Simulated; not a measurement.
A relaxation computed with an electronic-structure code, from input to last step.

```yaml
crystal:
  lattice:
    - [5.2877275916, 0.0, 0.0]
    - [0.0, 5.2877275916, 0.0]
    - [0.0, 0.0, 7.6122926898]
  atoms:
    - { symbol: Be, position: [0.0, 0.0, 0.0] }
    - { symbol: Be, position: [0.5, 0.5, 0.5] }
    - { symbol: I, position: [0.0, 0.5, 0.203] }
    - { symbol: I, position: [0.0, 0.5, 0.703] }
    - { symbol: I, position: [0.5, 0.0, 0.297] }
    - { symbol: I, position: [0.5, 0.0, 0.797] }
basis:
  ecutwfc: 420
kpoints:
  mp_grid: { grid: [4, 4, 2] }
hamiltonian:
  xc: pbe
scf:
  occupations: { method: gaussian, width: 0.1 }
  lower_state_search: "off"
output:
  forces: true
  stress: true
  eigenvalues: true
relax:
  adjacent_minimum: "off"
  f_tol: 0.04
  max_steps: 70
  cell: { stress_tol: 0.4 }
```

```bash
dft run input.yaml --threads 1 --pin off --max-ram 2560MiB --backend cpu --events-out ev --progress --plain --runs-dir out
```

All numbers below come from an electronic-structure code, DFT PBE, scalar-relativistic, plane waves, PAW.

Of 24 frames 10 are shown, positions in Å and forces in eV/Å; the SCF threshold varies from step to step. Steps run on the plane waves of an earlier cell, with a Pulay correction in the pressure. The basis is chosen afresh for the last frame, the zero of the energies, and at times for earlier ones too; energy and pressure step there, also at an unchanged geometry. Here that happened at steps 10 (-34 meV/atom, 1.6 GPa), 17 (-9 meV/atom, 0.5 GPa); the frames before carry an error of that size. The end is built of layers, and without a dispersion correction their distances are poorly fixed.

```xyz
6
Lattice="5.2877 0.0000 0.0000 0.0000 5.2877 0.0000 0.0000 0.0000 7.6123" Properties=species:S:1:pos:R:3:forces:R:3 pbc="T T T" step=1 free_energy_over_end_meV_per_atom=951.04 pressure_GPa=-4.36
Be    0.0000    0.0000    0.0000    0.0000    0.0000    0.0000
Be    2.6439    2.6439    3.8061    0.0000    0.0000    0.0000
I     0.0000    2.6439    1.5453    0.0000    0.0000   -1.1138
I     0.0000    2.6439    5.3514    0.0000    0.0000   -1.1138
I     2.6439    0.0000    2.2609    0.0000    0.0000    1.1138
I     2.6439    0.0000    6.0670    0.0000    0.0000    1.1138
6
Lattice="4.5978 0.0000 0.0000 0.0000 4.5978 0.0000 0.0000 0.0000 8.0150" Properties=species:S:1:pos:R:3:forces:R:3 pbc="T T T" step=4 free_energy_over_end_meV_per_atom=350.00 pressure_GPa=1.43
Be    0.0000    0.0000    0.0000    0.0000    0.0000    0.0000
Be    2.2989    2.2989    4.0075    0.0000    0.0000    0.0000
I     0.0000    2.2989    1.0435    0.0000    0.0000    0.1688
I     0.0000    2.2989    5.0510    0.0000    0.0000    0.1688
I     2.2989    0.0000    2.9640    0.0000    0.0000   -0.1688
I     2.2989    0.0000    6.9714    0.0000    0.0000   -0.1688
6
Lattice="4.4453 0.0000 0.0000 0.0000 4.4453 0.0000 0.0000 0.0000 8.7710" Properties=species:S:1:pos:R:3:forces:R:3 pbc="T T T" step=6 free_energy_over_end_meV_per_atom=249.84 pressure_GPa=0.79
Be    0.0000    0.0000    0.0000    0.0000    0.0000    0.0000
Be    2.2226    2.2226    4.3855    0.0000    0.0000    0.0000
I     0.0000    2.2226    1.1686    0.0000    0.0000   -0.0355
I     0.0000    2.2226    5.5541    0.0000    0.0000   -0.0355
I     2.2226    0.0000    3.2169    0.0000    0.0000    0.0355
I     2.2226    0.0000    7.6024    0.0000    0.0000    0.0355
6
Lattice="4.1978 0.0000 0.0000 0.0000 4.1978 0.0000 0.0000 0.0000 9.9129" Properties=species:S:1:pos:R:3:forces:R:3 pbc="T T T" step=9 free_energy_over_end_meV_per_atom=163.97 pressure_GPa=-0.09
Be    0.0000    0.0000    0.0000    0.0000    0.0000    0.0000
Be    2.0989    2.0989    4.9564    0.0000    0.0000    0.0000
I     0.0000    2.0989    1.2875    0.0000    0.0000   -0.0020
I     0.0000    2.0989    6.2439    0.0000    0.0000   -0.0020
I     2.0989    0.0000    3.6689    0.0000    0.0000    0.0020
I     2.0989    0.0000    8.6254    0.0000    0.0000    0.0020
6
Lattice="4.1353 0.0000 0.0000 0.0000 4.1353 0.0000 0.0000 0.0000 10.2935" Properties=species:S:1:pos:R:3:forces:R:3 pbc="T T T" step=11 free_energy_over_end_meV_per_atom=97.94 pressure_GPa=1.32
Be    0.0000    0.0000    0.0000    0.0000    0.0000    0.0000
Be    2.0677    2.0677    5.1467    0.0000    0.0000    0.0000
I     0.0000    2.0677    1.3305    0.0000    0.0000   -0.0672
I     0.0000    2.0677    6.4772    0.0000    0.0000   -0.0672
I     2.0677    0.0000    3.8163    0.0000    0.0000    0.0672
I     2.0677    0.0000    8.9630    0.0000    0.0000    0.0672
6
Lattice="4.0276 0.0000 0.0000 0.0000 4.0276 0.0000 0.0000 0.0000 11.4084" Properties=species:S:1:pos:R:3:forces:R:3 pbc="T T T" step=14 free_energy_over_end_meV_per_atom=34.36 pressure_GPa=0.54
Be    0.0000    0.0000    0.0000    0.0000    0.0000    0.0000
Be    2.0138    2.0138    5.7042    0.0000    0.0000    0.0000
I     0.0000    2.0138    1.3993    0.0000    0.0000   -0.0285
I     0.0000    2.0138    7.1035    0.0000    0.0000   -0.0285
I     2.0138    0.0000    4.3049    0.0000    0.0000    0.0285
I     2.0138    0.0000   10.0091    0.0000    0.0000    0.0285
6
Lattice="3.9856 0.0000 0.0000 0.0000 3.9856 0.0000 0.0000 0.0000 12.0494" Properties=species:S:1:pos:R:3:forces:R:3 pbc="T T T" step=16 free_energy_over_end_meV_per_atom=23.02 pressure_GPa=-0.03
Be    0.0000    0.0000    0.0000    0.0000    0.0000    0.0000
Be    1.9928    1.9928    6.0247    0.0000    0.0000    0.0000
I     0.0000    1.9928    1.4238    0.0000    0.0000   -0.0029
I     0.0000    1.9928    7.4485    0.0000    0.0000   -0.0029
I     1.9928    0.0000    4.6009    0.0000    0.0000    0.0029
I     1.9928    0.0000   10.6256    0.0000    0.0000    0.0029
6
Lattice="3.9667 0.0000 0.0000 0.0000 3.9667 0.0000 0.0000 0.0000 12.7179" Properties=species:S:1:pos:R:3:forces:R:3 pbc="T T T" step=19 free_energy_over_end_meV_per_atom=4.54 pressure_GPa=0.23
Be    0.0000    0.0000    0.0000    0.0000    0.0000    0.0000
Be    1.9833    1.9833    6.3589    0.0000    0.0000    0.0000
I     0.0000    1.9833    1.4388    0.0000    0.0000   -0.0008
I     0.0000    1.9833    7.7977    0.0000    0.0000   -0.0008
I     1.9833    0.0000    4.9201    0.0000    0.0000    0.0008
I     1.9833    0.0000   11.2791    0.0000    0.0000    0.0008
6
Lattice="3.9544 0.0000 0.0000 0.0000 3.9544 0.0000 0.0000 0.0000 13.4696" Properties=species:S:1:pos:R:3:forces:R:3 pbc="T T T" step=21 free_energy_over_end_meV_per_atom=1.00 pressure_GPa=0.04
Be    0.0000    0.0000    0.0000    0.0000    0.0000    0.0000
Be    1.9772    1.9772    6.7348    0.0000    0.0000    0.0000
I     0.0000    1.9772    1.4507    0.0000    0.0000   -0.0212
I     0.0000    1.9772    8.1855    0.0000    0.0000   -0.0212
I     1.9772    0.0000    5.2840    0.0000    0.0000    0.0212
I     1.9772    0.0000   12.0188    0.0000    0.0000    0.0212
6
Lattice="3.9601 0.0000 0.0000 0.0000 3.9601 0.0000 0.0000 0.0000 13.5783" Properties=species:S:1:pos:R:3:forces:R:3 pbc="T T T" step=24 free_energy_over_end_meV_per_atom=0.00 pressure_GPa=0.03
Be    0.0000    0.0000    0.0000    0.0000    0.0000    0.0000
Be    1.9801    1.9801    6.7892    0.0000    0.0000    0.0000
I     0.0000    1.9801    1.4469    0.0000    0.0000   -0.0031
I     0.0000    1.9801    8.2360    0.0000    0.0000   -0.0031
I     1.9801    0.0000    5.3423    0.0000    0.0000    0.0031
I     1.9801    0.0000   12.1315    0.0000    0.0000    0.0031
```

The start puts this composition into another compound's structure type, which needn't suit it. At the end the space group is P4_2/nmc (tolerance 0.05 Å).

Time: 2.5 min on 1 thread of Arm Neoverse V2, on a shared host, peak memory 0.44 GiB.

The k mesh is coarse.